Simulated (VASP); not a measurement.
# KCl: GW band gap, scheme by scheme

KCl, Fm-3m (no. 225), 2 atoms in the cell. PBE, GW; PAW potentials K_sv_GW, Cl_GW (PBE set).

| GW scheme | Iterations | Frequency points | Quasiparticle gap on the mesh (eV) | Gap of the starting point on the mesh (eV) | Quasiparticle gap at the zone centre (eV) | Starting gap at the zone centre (eV) | Correction of the gap between the band edges on the mesh (eV) | Time (s) |
|---|---|---|---|---|---|---|---|---|
| G0W0 low-scaling | 1 | 12 | 7.86 | 5.19 | 7.86 | 5.19 | 2.67 | 253 |
| G0W0 | 1 | 96 | 7.93 | 5.19 | 7.93 | 5.19 | 2.74 | 32 |
| evGW | 4 | 96 | 9.20 | 5.19 | 9.20 | 5.19 | 4.01 | 130 |
| QSGW | 5 | 96 | 9.27 | 5.19 | 9.27 | 5.19 | 4.08 | 281 |

Limits: the gaps are those between levels on the mesh, so a band edge that lies off it isn't seen; row 3: the gap still moves in the last iteration.

## Input of the first row

INCAR.step1:
```
SYSTEM = KCl
PREC = Accurate
ENCUT = 300
ISMEAR = 0
SIGMA = 0.05
LASPH = .TRUE.
LREAL = .FALSE.
GGA = PE
ALGO = Normal
EDIFF = 1E-8
NELM = 150
LWAVE = .TRUE.
LCHARG = .FALSE.
KPAR = 4
```

INCAR.step2, as INCAR.step1 but for:
```
- ALGO = Normal
- NELM = 150
+ ALGO = Exact
+ NELM = 1
+ ISTART = 1
+ NBANDS = 216
+ LOPTICS = .TRUE.
```

INCAR.step3:
```
SYSTEM = KCl
PREC = Accurate
ENCUT = 300
ISMEAR = 0
SIGMA = 0.05
LASPH = .TRUE.
LREAL = .FALSE.
GGA = PE
ALGO = G0W0R
NBANDS = 216
NBANDSGW = 12
ENCUTGW = 130
NOMEGA = 12
PRECFOCK = Fast
ISTART = 1
LWAVE = .FALSE.
LCHARG = .FALSE.
MAXMEM = 1800
LFOCKSTD = .TRUE.
```

KPOINTS:
```
k-points
0
Gamma
  4 4 4
```

POSCAR:
```
KCl
1.0
    0.0000000000      3.1464700000      3.1464700000
    3.1464700000      0.0000000000      3.1464700000
    3.1464700000      3.1464700000      0.0000000000
K Cl
1 1
Direct
    0.0000000000      0.0000000000      0.0000000000
    0.5000000000      0.5000000000      0.5000000000
```

Commands (each step's output is kept before the next begins):
```
cat potpaw_PBE.64/K_sv_GW/POTCAR potpaw_PBE.64/Cl_GW/POTCAR > POTCAR
cp INCAR.step1 INCAR
mpirun -np 4 vasp_std > vasp.out
cp INCAR.step2 INCAR
mpirun -np 4 vasp_std > vasp.out
cp INCAR.step3 INCAR
mpirun -np 4 vasp_std > vasp.out
```

Changes of the last row against the first:
```
(step 3)
- ALGO = G0W0R
- NBANDSGW = 12
- NOMEGA = 12
- MAXMEM = 1800
- LFOCKSTD = True
+ ALGO = QPGW
+ NBANDSGW = 18
+ NOMEGA = 96
+ NELMGW = 5
+ OMEGAMAX = 20
+ LOPTICS = True
+ LPEAD = True
+ KPAR = 4
```

VASP 6.6.1 took 253 s on 4 cores (Intel Xeon 6975P-C (Granite Rapids)), a shared host.
